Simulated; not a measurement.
## Relaxation of wurtzite-structured GdSe, step by step

The computed numbers are results of PBE, scalar-relativistic (collinear spin) in a plane-wave PAW code at 420 eV, Γ-centred 10×10×6 mesh, 0.05 eV Gaussian smearing. The datasets are the program's generated set soft_2.

This is a trial structure; measured cells of the compound in the Crystallography Open Database are in space group Fm-3m (rock salt).

```yaml
crystal:
  lattice:
    - [4.4748037746, 0.0, 0.0]
    - [-2.2374018873, 3.8752937458, 0.0]
    - [0.0, 0.0, 7.3286954226]
  atoms:
    - { symbol: Gd, position: [0.6666666667, 0.3333333333, 0.0], spin: 7.0 }
    - { symbol: Gd, position: [0.3333333333, 0.6666666667, 0.5], spin: 7.0 }
    - { symbol: Se, position: [0.6666666667, 0.3333333333, 0.6252] }
    - { symbol: Se, position: [0.3333333333, 0.6666666667, 0.1252] }
basis:
  ecutwfc: 420
  ecutrho_ratio: 4
kpoints:
  mp_grid: { grid: [10, 10, 6] }
hamiltonian:
  xc: pbe
scf:
  occupations: { method: gaussian, width: 0.05 }
output:
  forces: true
  stress: true
  eigenvalues: true
  populations: true
magnetization:
  spin_polarized: true
relax:
  f_tol: 0.01
  max_steps: 60
  cell: { stress_tol: 0.04 }
```

Launched as:
```sh
dft run input.yaml --threads 2 --pin off --max-ram 2662MiB --backend cpu --events-out ev --progress --plain --runs-dir out
```

Positions (Å) and forces (eV/Å) at the first step:

```xyz
4
Lattice="4.475 0.000 0.000 -2.237 3.875 0.000 0.000 0.000 7.329" Properties=species:S:1:pos:R:3:forces:R:3 pbc="T T T"
Gd    2.237    1.292    0.000    0.000    0.000   -0.138
Gd    0.000    2.584    3.664    0.000    0.000   -0.138
Se    2.237    1.292    4.582    0.000    0.000    0.138
Se    0.000    2.584    0.918    0.000    0.000    0.138
```

Where does the relaxation end?

After 10 further evaluations the energy is 76.4 meV/atom lower and the largest force component 0.001 eV/Å; space group P6_3mc.
```xyz
4
Lattice="4.331 0.000 0.000 -2.166 3.751 0.000 0.000 0.000 8.351" Properties=species:S:1:pos:R:3 pbc="T T T"
Gd    2.166    1.250   -0.152
Gd    0.000    2.501    4.024
Se    2.166    1.250    5.373
Se    0.000    2.501    1.197
```

The course:

```csv
step,E − E(end) (meV/atom),largest force component (eV/Å),P (GPa),a (Å),b (Å),c (Å),accepted
1,76.38,0.138,5.29,4.475,4.475,7.329,yes
2,22.35,0.052,-0.74,4.652,4.652,7.688,yes
3,17.66,0.012,-0.24,4.597,4.597,7.748,yes
4,4.56,0.040,0.37,4.412,4.412,8.103,yes
5,5.35,0.169,-0.08,4.270,4.270,8.459,no
6,2.06,0.019,0.14,4.348,4.348,8.281,yes
7,2.02,0.003,0.01,4.349,4.349,8.294,yes
8,0.20,0.002,0.10,4.349,4.349,8.294,yes
9,0.02,0.006,0.00,4.338,4.338,8.337,yes
10,0.00,0.001,0.00,4.331,4.331,8.351,yes
11,0.00,0.001,0.00,4.331,4.331,8.351,yes
```

Late in the path the plane-wave basis is renewed for the changed cell, which shifts energy and pressure at the same geometry (Pulay error), so rows before the renewal hold an offset.

Step 3 in full:

```xyz
4
Lattice="4.597 0.000 0.000 -2.298 3.981 0.000 0.000 0.000 7.748" Properties=species:S:1:pos:R:3:forces:R:3 pbc="T T T"
Gd    2.298    1.327   -0.037    0.000    0.000   -0.012
Gd    0.000    2.654    3.837    0.000    0.000   -0.012
Se    2.298    1.327    4.881    0.000    0.000    0.012
Se    0.000    2.654    1.007    0.000    0.000    0.012
```

It ran for 10 min on 2 threads of Arm Neoverse V2 (shared host), peak memory 0.79 GiB.

Without a U the 4f levels of Gd lie too near the Fermi level, so their share of the states there, and what hangs on it, is overstated. These numbers lack spin–orbit coupling. Site moments are of spin, integrated over atomic spheres. The moments were started parallel, and the real magnetic order may be another.
